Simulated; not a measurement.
## Calculated quadrupolar parameters for Ta₅N₆ under strain

The cell is a COD entry, relaxed with PBE at fixed cell and then changed (z compressed by 3 %, ions relaxed).

```cif
data_structure
_symmetry_space_group_name_H-M 'P 1'
_symmetry_Int_Tables_number 1
_cell_length_a 5.1760
_cell_length_b 5.1760
_cell_length_c 10.0424
_cell_angle_alpha 90.000
_cell_angle_beta 90.000
_cell_angle_gamma 120.000
_cell_volume 233.00
loop_
_atom_site_label
_atom_site_type_symbol
_atom_site_fract_x
_atom_site_fract_y
_atom_site_fract_z
_atom_site_occupancy
Ta1 Ta 0.33333 0.66667 0.00000 1
Ta2 Ta 0.66667 0.33333 0.50000 1
Ta3 Ta 0.66667 0.33333 0.00000 1
Ta4 Ta 0.33333 0.66667 0.50000 1
Ta5 Ta 0.32489 0.00000 0.25000 1
Ta6 Ta 0.32489 0.32489 0.75000 1
Ta7 Ta 0.00000 0.32489 0.25000 1
Ta8 Ta 0.67511 0.00000 0.75000 1
Ta9 Ta 0.67511 0.67511 0.25000 1
Ta10 Ta 0.00000 0.67511 0.75000 1
N11 N 0.33485 0.00000 0.62035 1
N12 N 0.33485 0.33485 0.12035 1
N13 N 0.00000 0.33485 0.62035 1
N14 N 0.66515 0.00000 0.12035 1
N15 N 0.66515 0.66515 0.62035 1
N16 N 0.00000 0.66515 0.12035 1
N17 N 0.00000 0.66515 0.37965 1
N18 N 0.66515 0.66515 0.87965 1
N19 N 0.66515 0.00000 0.37965 1
N20 N 0.00000 0.33485 0.87965 1
N21 N 0.33485 0.33485 0.37965 1
N22 N 0.33485 0.00000 0.87965 1
```

Atom numbers follow the list; atoms alike are taken as one site, whose name carries the number of the first.

Computed with an electronic-structure code: DFT, PBE, plane waves and PAW, scalar-relativistic, 420 eV cutoff, Γ-centred 8×8×4 k-points, Fermi–Dirac smearing 0.05 eV.

V_zz is the principal component of the electric field gradient with the largest magnitude, η = (V_xx − V_yy)/V_zz and C_Q = eQV_zz/h.

Ta-181: I = 7/2, Q = 3170 mb; ¹⁴N: I = 1, Q = 20.44 mb. Nuclear quadrupole moments: year-2017 set (Pyykkö).

| site | atoms (order as listed) | first shell | V_zz (10²¹ V/m²) | η | C_Q (MHz) |
| --- | --- | --- | --- | --- | --- |
| Ta1 | 1, 2, 3, 4 | 6 N at 2.10 Å | 2.77 | 0.00 | 212 |
| Ta5 | 5, 6, 7, 8, 9, 10 | 6 N at 2.15–2.19 Å | -6.75 | 0.23 | -518 |
| N | 11, 12, 13, 14, 15, 16, … | 5 Ta at 2.10–2.19 Å | -1.06 | 0.72 | -0.526 |

An axis of threefold or higher order runs through Ta1, so V_zz lies along it and η is zero.

The run finds no gap above 0.1 eV (a metal, or nearly one), so the gradients can move by 10 % or more with the k-mesh. Without spin–orbit coupling the gradients at and beside Ta can be off by some per cent, at some sites by more. With these PAW files V_zz is typically within 2 to 3 % of all-electron values, but misses above 10 % occur on Ta. At this changed cell the PBE pressure is 18 GPa.

The relaxation (4 steps) took 17 s of wall time (63 s of CPU time) and 1.3 GiB at its peak, on 4 threads of AMD EPYC 9R45 (Zen 5) (x86_64; 16 cores open to the job, memory cap 8.0 GiB, no GPU), a shared host with a load of 0.3 a core.
